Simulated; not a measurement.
An input (plane waves, PAW) for AuCu3-type ScPd3 that has something wrong with it:

```yaml
crystal:
  lattice:
    - [4.0065070387, 0.0, 0.0]
    - [0.0, 4.0065070387, 0.0]
    - [0.0, 0.0, 4.0065070387]
  atoms:
    - { symbol: Sc, position: [0.0, 0.0, 0.0] }
    - { symbol: Pd, position: [0.0, 0.5, 0.5] }
    - { symbol: Pd, position: [0.5, 0.5, 0.0] }
    - { symbol: Pd, position: [0.5, 0.0, 0.5] }
basis:
  ecutwfc: "40 Ry/bohr"
  ecutrho_ratio: 4
kpoints:
  mp_grid: { grid: [8, 8, 8] }
hamiltonian:
  xc: pbe
scf:
  occupations: { method: gaussian, width: 0.05 }
  max_iter: 75
output:
  forces: true
  stress: true
```

Launched as:
```sh
dft run input.yaml --threads 2 --pin off --max-ram 2662MiB --backend cpu --events-out ev --progress --plain --runs-dir out
```

Q: What is wrong with it?

A: A cutoff in the wrong unit. Against the sound input: basis.ecutwfc: 420 → "40 Ry/bohr" (the cap on iterations is only a precaution).

What the program printed:

```
Error: YAML parse error: error: line 12 column 12: unknown unit factor `Ry/bohr`
  --> <input>:12:12
   |
```

The input was refused before any iteration. Cost: 0.02 s on 2 threads of Arm Neoverse V1, with other jobs on the host, peak memory 0.016 GiB. The run before the change (PBE, 420 eV, 8×8×8 mesh) gave:

```tsv
run	P (GPa)	gap on the mesh (eV)	cell moment (μB)	largest force component (eV/Å)
sound	0.0	metal	–	0.000
```

The start was a prototype's sites filled with these elements; the Crystallography Open Database holds the compound in this structure.
